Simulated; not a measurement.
**Strain and the gap of CuYO2 (ordering on rocksalt)**

CuYO2 as one 4-atom ordering (R-3m) on the rocksalt lattice, relaxed with r2SCAN in a PAW code. Space group R-3m (No. 166), trigonal; conventional cell a = 3.434 Å, c = 14.328 Å, 12.19 Å³ an atom. Cu has 6 O at 2.34 Å; Y has 6 O at 2.29 Å; O has 3 Y at 2.29 Å and 3 Cu at 2.34 Å.

The axes x, y and z are those of this cell:
```
Cu Y O
1.0
     1.71690    0.99126    4.77610
    -1.71690    0.99126    4.77610
     0.00000   -1.98251    4.77610
Cu Y O
1 1 2
Direct
  0.00000 0.00000 0.00000
  0.50000 0.50000 0.50000
  0.24628 0.24628 0.24628
  0.75372 0.75372 0.75372
```

Unstrained: PBE gives an indirect gap of 0.809 eV, from T to Γ; the least direct gap is 1.276 eV at Γ. With r2SCAN the valence top lies at T and the conduction bottom at Γ, 1.243 eV higher; the smallest vertical gap, at Γ, is 1.686 eV. HSE06 gives an indirect gap of 2.752 eV, from T to Γ; the least direct gap is 3.359 eV at Γ. Meshes: PBE 8×8×8, r2SCAN 8×8×8, HSE06 6×6×6. Strains are changes of length per length, and xy shears are angles. After each strain the atoms were relaxed again with r2SCAN within the symmetry that the strain leaves, so tilts or polar shifts that break it weren't tested; points keep the names that they have in the unstrained zone. All values are calculated for a non-magnetic cell, which may be hypothetical.

Changes of the least gap in eV (an overlap counts as a negative gap):

| strain | volume change (%) | space group | PBE | r2SCAN | HSE06 | energy rise, r2SCAN (meV/atom) |
| --- | --- | --- | --- | --- | --- | --- |
| uniaxial +2.0 % along z | +2.0 | R-3m | -0.079 | -0.086 | -0.068 | 1.9 |
| epitaxial +2.0 % in the xy plane, free normal strain -2.46 % | +1.5 | R-3m | -0.051 | -0.056 | -0.085 | 8.7 |
| isotropic -2.5 % on every length | -7.3 | R-3m | +0.318 | +0.347 | +0.342 | 32.1 |
| xy shear, engineering strain (angle) -3.0 % | 0.0 | P-1 | -0.048 | -0.052 | -0.056 | 1.6 |

Uniaxial +2.0 % along z, other directions held. HSE06: the gap goes from 2.752 to 2.684 eV (-0.068 eV). Stress change with r2SCAN, compression positive: xx -1.44, yy -1.44, zz -2.49 GPa.

Epitaxial +2.0 % in the xy plane, free normal strain -2.46 %. HSE06: the gap goes from 2.752 to 2.667 eV (-0.085 eV). Stress change with r2SCAN, compression positive: xx -5.62, yy -5.62, zz 0.00 GPa.

Isotropic -2.5 % on every length. HSE06: the gap goes from 2.752 to 3.094 eV (+0.342 eV). Stress change with r2SCAN, compression positive: xx +14.10, yy +14.10, zz +8.98 GPa. For HSE06, dE_g/d ln V = -4.5 eV over this step.

Xy shear, engineering strain (angle) -3.0 %. HSE06: the gap goes from 2.752 to 2.696 eV (-0.056 eV). Stress change with r2SCAN, compression positive: xx -0.10, yy +0.19, zz -0.01, xy +1.41, xz -1.97, yz -0.10 GPa.

Wall time of the runs with 4 atoms in the input: PBE single point (5 runs), 4.6 to 15 s each; r2SCAN single point (5 runs), 12 to 42 s each; HSE06 single point (5 runs), 4.9 to 7.7 min each. They ran on 2 threads of Intel Xeon at 2.5 GHz (Skylake/Cascade Lake). Launch command: `dft run input.yaml --threads 2 --pin off --max-ram 2211MiB --backend cpu --events-out ev --progress --plain --runs-dir out`. The times give a sense of scale, and aren't a controlled comparison. The hosts were shared with other jobs. The program was a development build.
